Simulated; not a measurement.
## Which arrangement of a defect in orthorhombic Pca2_1 HfO2 is lowest?

Calculated with an electronic-structure code (density functional theory, PAW, plane waves); no spin–orbit coupling unless a column names it. Supercell Hf31BiO63, charge −1, a = 10.457 Å, b = 10.035 Å, c = 10.083 Å, α = 90.00°, β = 90.00°, γ = 90.00°, the single k point (¼, ¼, ¼) without its symmetry partners. All starts hold the same atoms, so total energies compare directly. Each was relaxed with PBEsol in a fixed cell; other functionals are single points on PBEsol atoms.

Starts (places in fractions of the cell):
- start 1: Bi started on a Hf site and an O vacancy, 2.13 Å apart on the ideal sites at (0.516, 0.634, 0.624; 0.684, 0.536, 0.555)
- start 2: Bi started on a Hf site and an O vacancy, 2.12 Å apart on the ideal sites at (0.516, 0.634, 0.624; 0.383, 0.730, 0.750)
- start 3: Bi started on a Hf site and an O vacancy, 2.03 Å apart on the ideal sites at (0.516, 0.634, 0.624; 0.434, 0.464, 0.555)
- start 4: Bi started on a Hf site and an O vacancy, 7.00 Å apart on the ideal sites at (0.516, 0.634, 0.624; 0.934, 0.964, 0.055)

Problem. Which start is likely to end lowest, and by about how much?

Solution. PBEsol: start 3, by 0.54 eV over the next; r²SCAN: start 3, by 0.56 eV over the next; HSE06: start 3, by 0.56 eV over the next.

| start | PBEsol energy above the lowest (eV) | r²SCAN energy above the lowest (eV) | HSE06 energy above the lowest (eV) | moment (μB; PBEsol, HSE06) | nearest atoms at the end (Å) |
| --- | --- | --- | --- | --- | --- |
| start 1 | 0.68 | 0.74 | 0.72 | 0 (no spin) | O 2.19, O 2.32, O 2.39, O 2.40 |
| start 2 | 0.54 | 0.56 | 0.56 | 0 (no spin) | O 2.29, O 2.32, O 2.36, O 2.38 |
| start 3 | 0.00 | 0.00 | 0.00 | 0 (no spin) | O 2.28, O 2.29, O 2.39, O 2.47 |
| start 4 | 1.84 | 1.96 | 1.93 | 0 (no spin) | O 2.18, O 2.28, O 2.29, O 2.30 |

The functionals agree on the lowest. By HSE06 the Boltzmann weight of the second against the lowest is about 0.001 at 1000 K, before site counts and vibrations. By HSE06, against the pair started farthest apart (start 4), the nearest (start 3) lies 1.93 eV lower; the far pair isn't yet free of its partner and images.

Nearest atoms count from the first placed atom, else from the first vacant site. Each end is a point of small forces, not tested as a minimum, and a lower structure may exist that no start reached.

Wall time of the runs with 95 atoms in the input: r2SCAN single point (4 runs), 4.9 to 5.4 s each; PBEsol relaxation (4 runs), 7.2 to 9.7 s each; HSE06 single point (4 runs), 51 to 52 s each. They ran on one NVIDIA GB200 GPU, with 8 threads of Arm Neoverse V2. Launch command: `dft run in.yaml --threads 8 --pin off --max-ram 118750MiB --runs-dir r --events-out ev --progress --plain --backend cuda --devices 0, --max-vram 170GiB`. Each time covers all that its run computed. The hosts were shared with other jobs. The program was a development build.
